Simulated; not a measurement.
Two states of CaCuSO

```yaml
crystal:
  lattice:
    - [3.93450, 0.00851, -0.00899]
    - [0.00851, 3.83193, 0.00082]
    - [-0.01916, 0.00175, 8.22952]
  atoms:
    - { symbol: O, position: [0.27110, 0.75822, 0.00533] }
    - { symbol: O, position: [0.74368, 0.25302, 0.99658] }
    - { symbol: S, position: [0.23333, 0.25061, 0.67003] }
    - { symbol: S, position: [0.74208, 0.76796, 0.33585] }
    - { symbol: Ca, position: [0.25388, 0.23150, 0.15465] }
    - { symbol: Ca, position: [0.74890, 0.75170, 0.85724] }
    - { symbol: Cu, position: [0.24703, 0.75161, 0.48979] }
    - { symbol: Cu, position: [0.74792, 0.25370, 0.50724] }
```

Single point with r2SCAN, with U_eff = 2.54 eV on Cu d (all-electron-ortho-atomic projectors). Cutoff 500 eV, PAW datasets, 5×5×3 (shifted by 0.5, 0, 0 steps) k mesh, fermi-dirac filling (width 0.1 eV).

State A: O1 down, O2 down (collinear spin). State B: no moments (no spin polarisation).

Q: Compare the two self-consistent states.

A: State A is lower by 26.8 meV an atom at zero smearing; in free energy at this smearing B lies +22.9 meV an atom from A.

| state | free energy (meV/atom) | largest moment in a small sphere (μB) | net moment (μB/cell) | gap on mesh (eV) | pressure (GPa) | largest force (eV/Å) |
| --- | --- | --- | --- | --- | --- | --- |
| A | 0.0 | 0.57 | 1.30 | metal | -0.5 | 1.05 |
| B | 22.9 | 0.00 | 0.00 | metal | -0.9 | 1.30 |

Origin: a cell with some sites substituted, so it need not be a known compound. Caveats: the k mesh is coarse if the cell is a metal.

Of two timed runs behind this (inputs of 8 atoms), the shorter took 1.8 min of wall time and the longer 5.7 min, on one thread (processor not recorded). The program was a development build.
